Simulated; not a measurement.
ZrW2: reading a single point

```
W Zr
1.0
     0.00000    3.83801    3.83801
     3.83801    0.00000    3.83801
     3.83801    3.83801    0.00000
W Zr
4 2
Direct
  0.62500 0.62500 0.62500
  0.12500 0.62500 0.62500
  0.62500 0.62500 0.12500
  0.62500 0.12500 0.62500
  0.00000 0.00000 0.00000
  0.25000 0.25000 0.25000
```

Method: PBE, no spin polarisation; PAW, plane waves to 420 eV, 8×8×8 Γ-centred mesh, fermi-dirac occupations (width 0.1 eV), atoms fixed.

Q: Are the atoms at rest?

A: The forces vanish by the symmetry of the sites.

Q: Is it stable against the elements?

A: -0.14 eV an atom against the elements' usual phases (free molecules for gases, crystals otherwise, with no correction for O₂ or N₂), so it is bound against them; other compounds may still compete. Relaxing would lower it.

Q: What does the stress say?

A: The pressure is -1.8 GPa (compression positive), so with the atoms held at these fractions the cell would first shrink.

Q: What happens at the Fermi level?

A: It is a metal, with about 2.8 states/eV a cell as the mean within 0.25 eV of the Fermi level, mostly W d (57 %) and Zr d (29 %).

Origin: a known structure type with other elements, at an estimated volume, so it need not be a known compound.

Timing: the run behind this (6 atoms in its input) took 59 s of wall time on one thread (processor not recorded). The program was a development build.
